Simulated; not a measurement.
# Kick test of a cell of NiGe2Pt

The structure comes from a generated guess, relaxed at this level; another structure or a mixture of phases may lie lower.

Computed with DFT PBE, scalar-relativistic, plane waves, PAW. Plane waves to 420 eV, a k mesh through Γ of 8×10×6 on the computed 8-atom cell and Gaussian smearing (0.10 eV); no spin polarisation.

The cell below (8 atoms, space group P2_1/m (No. 11)) is relaxed within its symmetry.

```xyz
8
Lattice="5.5130 0.0000 -0.0022 0.0000 3.6511 0.0000 -0.0027 0.0000 6.0994" Properties=species:S:1:pos:R:3 pbc="T T T"
Ni    2.7781    2.7383    1.8640
Ni    2.7322    0.9128    4.2332
Ge    1.1477    2.7383    3.5644
Ge    4.3627    0.9128    2.5327
Ge    3.7092    2.7383    5.5434
Ge    1.8012    0.9128    0.5537
Pt    0.0002    2.7383    1.2055
Pt    5.5101    0.9128    4.8917
```

For the test it was strained at random (σ = 1.5 % a component), the atoms were moved at random (σ = 0.10 Å), and all was relaxed again on a coarse 6×4×4 mesh (in the run’s order of axes) with 0.20 eV smearing, with no symmetry imposed.

Spin–orbit coupling, which can matter for Pt, is left out. Trial moments died out on the coarse mesh, so the last step has no spin; another magnetic start might hold.

Problem. Is the structure stable against such a distortion?

Solution. It returns, within 1 meV/atom of the unmoved cell on that mesh and with the same symmetry when read at 0.1 Å. So it is stable against the distortions that fit this cell and that this random move excites. Modes that don't fit the cell aren't tested.

Wall times with 8 atoms in the input, where recorded: PBE single point (2 runs), 7 to 50 s each; PBE cell relaxation (2 runs), 1.7 to 3 min each. They ran on 4 threads of Arm Neoverse V1. Launch command: `dft run input.yaml --threads 4 --pin off --max-ram 8192MiB --backend cpu --events-out ev --progress --plain --runs-dir out`. The times give a sense of scale, and aren't a controlled comparison. The hosts were shared, and the program was a development build.
